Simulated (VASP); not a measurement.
# AlP (F-43m) in VASP: notebook

One crystal, AlP, is run at these levels: PBE; tasks: relaxation of cell and atoms, electrostatic potential.

All numbers are computed with VASP 6.6.1; they aren't measurements. Logs are shortened: lines on timing, memory, paths and dates and some standing lists are left out, and cuts for length are marked.

### 1 Starting point

Symmetry: F-43m, No. 216, cubic system. Conventional cell: a = 5.473 Å, b = 5.473 Å, c = 5.473 Å, α = 90.00°, β = 90.00°, γ = 90.00°. Around Al (site symmetry -43m) lie 4 P at 2.37 Å. P (site symmetry -43m) is surrounded by 4 Al at 2.37 Å.

The cell was built by a generator and isn't the measured one.

### 2 Relaxation of cell and atoms, PBE

The input, INCAR:

```
  ALGO = Normal
  EDIFF = 1E-6
  EDIFFG = -0.01
  ENCUT = 600
  GGA = PE
  IBRION = 2
  ISIF = 3
  ISMEAR = 0
  KPAR = 4
  LASPH = True
  LATTICE_CONSTRAINTS = .FALSE. .FALSE. .TRUE.
  LCHARG = False
  LREAL = False
  LWAVE = False
  NELM = 80
  NSW = 40
  PREC = Accurate
  SIGMA = 0.02
```

The input, KPOINTS:

```
k-points
0
Gamma
  6 5 6
```

The input, POSCAR:

```
AlP
1.0
    3.8699723759      0.0000000000      0.0000000000
    0.0000000000      5.4729674200      0.0000000000
    0.0000000000      0.0000000000      3.8699723759
Al P
2 2
Direct
    0.0000000000      0.0000000000      0.0000000000
    0.5000000000      0.5000000000      0.5000000000
    0.0000000000      0.2500000000      0.5000000000
    0.5000000000      0.7500000000      0.0000000000
```

Potentials or basis: VASP PAW PBE potentials, release 64 (Al, P).

On the command line:

```sh
cat potpaw_PBE.64/Al/POTCAR potpaw_PBE.64/P/POTCAR > POTCAR
mpirun -np 4 vasp_std > vasp.out
```

OUTCAR:

```text
EDIFF = 1E-6
   EDIFFG = -0.01
   ENCUT = 600
   GGA = PE
   IBRION = 2
   ISIF = 3
   ISMEAR = 0
   LASPH = True
   LREAL = False
   NELM = 80
   NSW = 40
   PREC = Accurate

 ion  position               nearest neighbor table
   1  0.000  0.000  0.000-   3 2.37   4 2.37   3 2.37   4 2.37
   2  0.500  0.500  0.500-   3 2.37   4 2.37   4 2.37   3 2.37
   3  0.000  0.250  0.500-   1 2.37   2 2.37   1 2.37   2 2.37
   4  0.500  0.750  0.000-   1 2.37   2 2.37   2 2.37   1 2.37

  LATTYP: Found a simple tetragonal cell.
 ALAT       =     3.8699723759
 C/A-ratio  =     1.4142135624

  Lattice vectors:

 A1 = (  -3.8699723759,   0.0000000000,   0.0000000000)
 A2 = (   0.0000000000,   0.0000000000,   3.8699723759)
 A3 = (   0.0000000000,   5.4729674200,   0.0000000000)

Analysis of symmetry for initial positions (statically):
=====================================================================
 Subroutine PRICEL returns following result:

  LATTYP: Found a face centered cubic cell.
 ALAT       =     5.4729674200

  Lattice vectors:

 A1 = (  -1.9349861880,   2.7364837100,   1.9349861880)
 A2 = (   0.0000000000,   0.0000000000,   3.8699723759)
 A3 = (   1.9349861880,   2.7364837100,   1.9349861880)

   2 primitive cells build up your supercell.

 Routine SETGRP: Setting up the symmetry group for a
 simple tetragonal supercell.

 Subroutine GETGRP returns: Found  8 space group operations
 (whereof  8 operations were pure point group operations)
 out of a pool of 16 trial point group operations.

The static configuration has the point symmetry D_2d.

Analysis of symmetry for dynamics (positions and initial velocities):
=====================================================================
 Subroutine PRICEL returns following result:

  LATTYP: Found a face centered cubic cell.
 ALAT       =     5.4729674200

  Lattice vectors:

 A1 = (  -1.9349861880,   2.7364837100,   1.9349861880)
 A2 = (   0.0000000000,   0.0000000000,   3.8699723759)
 A3 = (   1.9349861880,   2.7364837100,   1.9349861880)

   2 primitive cells build up your supercell.

 Routine SETGRP: Setting up the symmetry group for a
 simple tetragonal supercell.

 Subroutine GETGRP returns: Found  8 space group operations
 (whereof  8 operations were pure point group operations)
 out of a pool of 16 trial point group operations.

The dynamic configuration has the point symmetry D_2d.

 Subroutine INISYM returns: Found  8 space group operations
 (whereof  8 operations are pure point group operations),
 and found     2 'primitive' translations

----------------------------------------------------------------------------------------

                                     Primitive cell

  volume of cell :      40.9835

  direct lattice vectors                    reciprocal lattice vectors
    -1.934986188  2.736483710  1.934986188    -0.258399777  0.182716235  0.000000000
     0.000000000  0.000000000  3.869972376     0.000000000 -0.182716235  0.258399777
     1.934986188  2.736483710  1.934986188     0.258399777  0.182716235  0.000000000

  length of vectors
     3.869972376  3.869972376  3.869972376     0.316473802  0.316473802  0.316473802

  position of ions in fractional coordinates (direct lattice)
     0.000000000  0.000000000  0.000000000
     0.250000000  0.250000000  0.250000000

  ion indices of the primitive-cell ions
   primitive index   ion index
                 1           1
                 2           3

----------------------------------------------------------------------------------------

 KPOINTS: k-points

Automatic generation of k-mesh.
 Grid dimensions read from file:
 generate k-points for:    6    5    6

 Generating k-lattice:

  Cartesian coordinates                     Fractional coordinates (reciprocal lattice)
     0.043066630  0.000000000  0.000000000     0.166666667  0.000000000  0.000000000
     0.000000000  0.036543247  0.000000000     0.000000000  0.200000000  0.000000000
     0.000000000  0.000000000  0.043066630     0.000000000  0.000000000  0.166666667

  Length of vectors
     0.043066630  0.036543247  0.043066630

  Shift w.r.t. Gamma in fractional coordinates (k-lattice)
     0.000000000  0.000000000  0.000000000

 Subroutine IBZKPT returns following result:
 ===========================================

 Found     30 irreducible k-points:

 Following reciprocal coordinates:
            Coordinates               Weight
  0.000000  0.000000  0.000000      1.000000
  0.166667  0.000000  0.000000      4.000000
  0.333333  0.000000  0.000000      4.000000
  0.500000  0.000000  0.000000      2.000000
  0.000000  0.200000  0.000000      2.000000
  0.166667  0.200000  0.000000      8.000000
[... 16 lines left out ...]
  0.500000  0.000000  0.333333      4.000000
  0.333333  0.200000  0.333333      8.000000
 [... further k-points ...]
   k-points           NKPTS =     30   k-points in BZ     NKDIM =     30   number of bands    NBANDS=     12
   number of dos      NEDOS =    301   number of ions     NIONS =      4
   total plane-waves  NPLWV =  49152
   dimension x,y,z NGX =    32 NGY =   48 NGZ =   32
   dimension x,y,z NGXF=    64 NGYF=   96 NGZF=   64
   ions per type =               2   2
   NGX,Y,Z   is equivalent  to a cutoff of  13.75, 14.58, 13.75 a.u.
   NGXF,Y,Z  is equivalent  to a cutoff of  27.49, 29.16, 27.49 a.u.
 SYSTEM =  unknown system
   PREC   = accura    normal or accurate (medium, high low for compatibility)
   ISTART =      0    job   : 0-new  1-cont  2-samecut
   ICHARG =      2    charge: 1-file 2-atom 10-const
   ISPIN  =      1    spin polarized calculation?
   LNONCOLLINEAR =      F non collinear calculations
   LSORBIT =      F    spin-orbit coupling
   LASPH  =      T    aspherical Exc in radial PAW
   ENCUT  =  600.0 eV  44.10 Ry    6.64 a.u.   7.73 10.93  7.73*2*pi/ulx,y,z
   NELM   =     80;   NELMIN=  2; NELMDL= -5     # of ELM steps
   EDIFF  = 0.1E-05   stopping-criterion for ELM
   LREAL  =      F    real-space projection
   EDIFFG = -.1E-01   stopping-criterion for IOM
   NSW    =     40    number of steps for IOM
   IBRION =      2    ionic relax: 0-MD 1-quasi-New 2-CG
   NFREE  =      1    steps in history (QN), initial steepest desc. (CG)
   ISIF   =      3    stress and relaxation
   ISYM   =      2    0-nonsym 1-usesym 2-fastsym
   POTIM  = 0.5000    time-step for ionic-motion
   TEBEG  =    0.0;   TEEND  =   0.0 temperature during run
   PSTRESS=    0.0 pullay stress
   NELECT =      16.0000    total number of electrons
   NUPDOWN=      -1.0000    fix difference up-down
   EMIN   =  10.00;   EMAX   =-10.00  energy-range for DOS
   EFERMI =   0.00;   METHOD = LEGACY
   ISMEAR =     0;   SIGMA  =   0.02  broadening in eV -4-tet -1-fermi 0-gaus
   EFERMI_NEDOS =   21; number of points for ismear=-14 and -15
   IALGO  =     38    algorithm
   IMIX   =      4    mixing-type and parameters
     AMIX     =   0.40;   BMIX     =  1.00
     AMIX_MAG =   1.60;   BMIX_MAG =  1.00
  volume/ion in A,a.u.               =      20.49       138.29
  Fermi-wavevector in a.u.,A,eV,Ry     =   0.949661  1.794599 12.270497  0.901856
  Thomas-Fermi vector in A             =   2.077965
   LORBIT       =      0    0 simple, 1 ext, 2 COOP (PROOUT), +10 PAW based schemes
   GGA     = PE    functional components
   LHFCALC =     F    Hartree Fock is set to
   AEXX    =    0.0000 exact exchange contribution
   IVDW    =     0    specifies the selected vdW correction
   LEPSILON=     F    determine dielectric tensor
   LRPA    =     F    only Hartree local field effects (RPA)
 conjugate gradient relaxation of ions
 non-spin polarized calculation
 Gauss-broadening in eV      SIGMA  =   0.02
  energy-cutoff  :      600.00
  volume of cell :       81.97
 maximum number of plane-waves:      2752
 NGX is ok and might be reduce to    32
   NGX = 15   NGY = 21   NGZ = 15

--------------------------------------- Ionic step        1  -------------------------------------------

 number of electron      16.0000001 magnetization

 Free energy of the ion-electron system (eV)
  ---------------------------------------------------
  ext. energy  EPLUGINS =         0.00000000
  ---------------------------------------------------
  free energy    TOTEN  =       -20.74331117 eV

  energy without entropy =      -20.74331117  energy(sigma->0) =      -20.74331117

------------------------ aborting loop because EDIFF is reached ----------------------------------------

  FORCE on cell =-STRESS in cart. coord.  units (eV):
  Direction    XX          YY          ZZ          XY          YZ          ZX
  --------------------------------------------------------------------------------------
  -------------------------------------------------------------------------------------
  Total        0.8119349      0.7620382      0.8119349      0.0000000      0.0000000      0.0000000
  in kB       15.8705941     14.8952819     15.8705941      0.0000000      0.0000000      0.0000000
  external PRESSURE =      15.5454900 kB  Pullay stress =       0.0000000 kB
[... 175 lines left out ...]
  energy  without entropy=      -20.7798525609  energy(sigma->0) =      -20.77985256

--------------------------------------- Ionic step        6  -------------------------------------------

 number of electron      16.0002946 magnetization

 Free energy of the ion-electron system (eV)
  ---------------------------------------------------
  ext. energy  EPLUGINS =         0.00000000
  ---------------------------------------------------
  free energy    TOTEN  =       -20.78248445 eV

  energy without entropy =      -20.78248445  energy(sigma->0) =      -20.78248445

 E-fermi :   4.4674     XC(G=0):  -9.1081

 val. band max:        4.3796809865   @ k =   0.0000   0.0000   0.0000
 cond. band min:       5.9508481043   @ k =   0.0000   0.0000   0.0000
 fundamental gap:      1.5711671178
 Fermi energy:         4.4674290525

 k-point     1 :       0.0000    0.0000    0.0000
  band No.  band energies     occupation
      1      -7.0104      2.00000
      2      -4.7371      2.00000
      3      -0.8272      2.00000
      4       2.2195      2.00000
      5       2.3041      2.00000
      6       4.3072      2.00000
      7       4.3723      2.00000
      8       4.3797      2.00000
      9       5.9508      0.00000
     10       6.7780      0.00000
     11       7.4337      0.00000
     12       8.7650      0.00000
[... 331 lines left out ...]
 k-point    24 :       0.3333    0.2000    0.3333
  band No.  band energies     occupation
      1      -5.4958      2.00000
      2      -4.7945      2.00000
      3      -0.5722      2.00000
      4       0.1990      2.00000
      5       1.0087      2.00000
      6       2.2520      2.00000
      7       2.5631      2.00000
      8       2.7264      2.00000
      9       7.1688      0.00000
     10       7.2992      0.00000
     11       8.2010      0.00000
     12       9.7411      0.00000

 [... further k-points ...]
[... 5 lines left out ...]
  --------------------------------------------------------------------------------------
  -------------------------------------------------------------------------------------
  Total        0.0085561     -0.0482583      0.0088721      0.0000000     -0.0000000      0.0000000
  in kB        0.1642365     -0.9263332      0.1703032      0.0000000     -0.0000000      0.0000000
  external PRESSURE =      -0.1972645 kB  Pullay stress =       0.0000000 kB
[... 19 lines left out ...]
  FREE ENERGIE OF THE ION-ELECTRON SYSTEM (eV)
  ---------------------------------------------------
  free  energy   TOTEN  =       -20.7824844487 eV

  energy  without entropy=      -20.7824844487  energy(sigma->0) =      -20.78248445

 reached required accuracy - stopping structural energy minimisation
```

It took 19 s on 4 MPI ranks of AMD EPYC 9R45 (Zen 5), shared host; peak memory 0.21 GiB.

What came out:

```yaml
Free_energy: -20.7825 eV
Relaxed_volume: 20.87 Å³/atom
Relaxed_cell: a = 3.870 Å, b = 5.473 Å, c = 3.941 Å, α = 90.00°, β = 90.00°, γ = 90.00°
Space_group_after_relaxing_to_0.05_Å: Imm2 (No. 44)
Energy_gained_by_relaxing: 9.8 meV/atom
Ionic_steps: 6
Pressure_after_relaxing: 0.0 GPa
Band_gap_on_the_k_mesh: 1.57 eV
```

Step by step:
```csv
step,energy change (eV),largest force (eV/Å),pressure (GPa),volume (Å³)
1,0.0000,0.0000,1.55,81.97
2,-0.0215,0.0000,0.65,82.77
3,-0.0222,0.0000,0.62,82.80
4,-0.0258,0.0000,0.48,82.94
5,-0.0365,0.0000,0.07,83.36
6,-0.0392,0.0000,-0.02,83.47
```

Final structure:
```
Al P
1.0
     3.86997    0.00000    0.00000
     0.00000    5.47297    0.00000
     0.00000    0.00000    3.94080
Al P
2 2
Cartesian
  0.0000 5.4730 0.0000
  1.9350 2.7365 1.9704
  3.8700 1.3682 1.9704
  1.9350 4.1047 3.9408
```

Levels at points of the mesh, in eV from the valence-band top:
| k point | band 5 | band 6 | band 7 | band 8 | band 9 | band 10 | band 11 | band 12 |
| --- | --- | --- | --- | --- | --- | --- | --- | --- |
| (0.00, 0.00, 0.00) | -2.08 | -0.07 | -0.01 | 0.00 | 1.57 | 2.40 | 3.05 | 4.39 |
| (0.50, 0.00, 0.00) | -2.73 | -2.73 | -0.87 | -0.87 | 3.66 | 3.66 | 5.95 | 5.95 |
| (0.50, 0.00, 0.50) | -2.06 | -2.06 | -2.05 | -2.05 | 1.62 | 1.62 | 2.48 | 2.48 |

Caveat: an odd mesh through Γ misses points on the zone boundary, where band edges often lie; the run breaks the cell's symmetry a little.

### 3 Electrostatic potential, PBE

This run uses another cell than the first one, of 20.87 Å³/atom, 1.018 times its volume.

The input, INCAR:

```
PREC = Accurate
ENCUT = 520
EDIFF = 1E-6
ISMEAR = 0
SIGMA = 0.02
LREAL = False
LASPH = True
NELM = 80
ALGO = Normal
ISIF = 2
LWAVE = False
LCHARG = True
GGA = PE
LVHAR = True
KPAR = 4
```

The input, KPOINTS:

```
Automatic mesh
0
Gamma
  6 5 6
```

The input, POSCAR:

```
AlP                                     
1.0
    3.8699723759      0.0000000000      0.0000000000
    0.0000000000      5.4729674200      0.0000000000
    0.0000000000      0.0000000000      3.9407999785
  Al              P             
     2     2
Direct
     0.0000000000000000    1.0000000000000000    0.0000000000000000
     0.5000000000000000    0.5000000000000000    0.5000000000000000
     1.0000000000000000    0.2500000000000000    0.5000000000000000
     0.5000000000000000    0.7500000000000000    1.0000000000000000
```

Potentials or basis: VASP PAW PBE potentials, release 64 (Al, P).

On the command line:

```sh
cat potpaw_PBE.64/Al/POTCAR potpaw_PBE.64/P/POTCAR > POTCAR
mpirun -np 4 vasp_std > vasp.out
```

It took 8.7 s on 4 MPI ranks of AMD EPYC 9R45 (Zen 5), shared host; peak memory 0.18 GiB.

Results (log left out):

```yaml
Free_energy: -20.7422 eV
Pressure: 0.0 GPa
Largest_force: 0.138 eV/Å
Band_gap_on_the_k_mesh: 1.56 eV
```

Forces on the atoms (eV/Å):
```
Al   0.000  0.138  0.000
Al   0.000  0.138  0.000
P    0.000 -0.138  0.000
P    0.000 -0.138  0.000
```

Stress tensor (GPa, compression positive):
```
 1.37  0.00  0.00
 0.00  0.32  0.00
 0.00  0.00 -1.68
```

Levels at points of the mesh, in eV from the valence-band top:
| k point | band 4 | band 5 | band 6 | band 7 | band 8 | band 9 | band 10 | band 11 | band 12 |
| --- | --- | --- | --- | --- | --- | --- | --- | --- | --- |
| (0.00, 0.00, 0.00) | -2.20 | -2.03 | -0.07 | -0.01 | 0.00 | 1.56 | 2.41 | 3.05 | 4.38 |
| (0.50, 0.00, 0.00) | -4.32 | -2.73 | -2.73 | -0.92 | -0.92 | 3.60 | 3.60 | 5.97 | 5.97 |
| (0.00, 0.00, 0.50) | -4.27 | -2.77 | -2.77 | -0.85 | -0.85 | 3.73 | 3.73 | 6.11 | 6.11 |
| (0.50, 0.00, 0.50) | -5.27 | -2.06 | -2.06 | -2.05 | -2.05 | 1.62 | 1.62 | 2.48 | 2.48 |

Caveat: an odd mesh through Γ misses points on the zone boundary, where band edges often lie. As with any semilocal functional, this PBE gap is likely too small.
